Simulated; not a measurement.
Computed with an electronic-structure code, DFT PBE, scalar-relativistic, plane waves, PAW. All cells share a 420 eV cutoff and Γ-centred k meshes spaced about 0.3 Å⁻¹ or finer (0.25 for metals, 2π included). No spin polarisation.

Structures of Nb₃B₅, relaxed with PBE:

#1.

Space group P-6m2 (No. 187). a = 3.121 Å, b = 3.121 Å, c = 9.643 Å, α = 90.00°, β = 90.00°, γ = 120.00°
| atom | site | symmetry | x | y | z |
| --- | --- | --- | --- | --- | --- |
| Nb | 2g | 3m. | 0.0000 | 0.0000 | 0.1578 |
| Nb | 1b | -6m2 | 0.0000 | 0.0000 | 0.5000 |
| B | 1c | -6m2 | 0.3333 | 0.6667 | 0.0000 |
| B | 2h | 3m. | 0.3333 | 0.6667 | 0.3295 |
| B | 2i | 3m. | 0.6667 | 0.3333 | 0.3239 |

#2.

Space group P4mm (No. 99). a = 5.023 Å, b = 5.023 Å, c = 3.293 Å, α = 90.00°, β = 90.00°, γ = 90.00°
| atom | site | symmetry | x | y | z |
| --- | --- | --- | --- | --- | --- |
| Nb | 2c | 2mm. | 0.5000 | 0.0000 | 0.1109 |
| Nb | 1b | 4mm | 0.5000 | 0.5000 | 0.6168 |
| B | 4d | ..m | 0.1796 | 0.1796 | 0.6092 |
| B | 1a | 4mm | 0.0000 | 0.0000 | 0.9787 |

#3.

Space group P-62m (No. 189). a = 5.408 Å, b = 5.408 Å, c = 3.215 Å, α = 90.00°, β = 90.00°, γ = 120.00°
```tsv
atom	site	symmetry	x	y	z
Nb	3g	m2m	0.6754	0.6754	0.5000
B	3f	m2m	0.0000	0.6551	0.0000
B	2c	-6..	0.3333	0.6667	0.0000
```

With PBE the energies per atom relative to #1 are: #2 +397 meV, #3 −60 meV.

Q: What do the differences become with r2SCAN (500 eV) at these PBE geometries?

A: The order stays #3 < #1 < #2.

| cell | group | coarse PBE screen (meV/atom, to 10) | PBE, fine mesh (meV/atom) | r2SCAN at the PBE cell (meV/atom) | r2SCAN pressure (GPa) | gap PBE (eV) | gap r2SCAN (eV) |
| --- | --- | --- | --- | --- | --- | --- | --- |
| #1 | P-6m2 | 0 | 0 | 0 | -1.2 | 0.00 | 0.00 |
| #2 | P4mm | 370 | 397 | 414 | -1.1 | 0.00 | 0.00 |
| #3 | P-62m | -70 | -60 | -65 | -1.1 | 0.00 | 0.00 |

Energies count from #1, gaps are read on the mesh, and pressure is positive in compression.

Trial moments fell under 0.15 μB along the way in P-6m2, P4mm and P-62m; another start might hold them. With atoms moved at random, #1 and #3 came back. #2 had no clear such test and can be a saddle point.

Wall time of the runs, where recorded: PBE single point (3 runs, 8 atoms), 15 to 27 s each on one thread; r2SCAN single point (3 runs, 8 atoms), 21 to 38 s each on one thread; PBE cell relaxation (3 runs, 8 atoms), 50 to 92 s each on one thread; PBE phonon run, 7.3 min on 3 threads. They ran on Intel Xeon Platinum 8175M (Skylake/Cascade Lake). Launch command of the longest: `dft run input.yaml --threads 3 --pin off --max-ram 7680MiB --backend cpu --events-out ev --progress --plain --runs-dir out`. Each time covers all that its run computed. The hosts were shared with other jobs. The program was a development build.
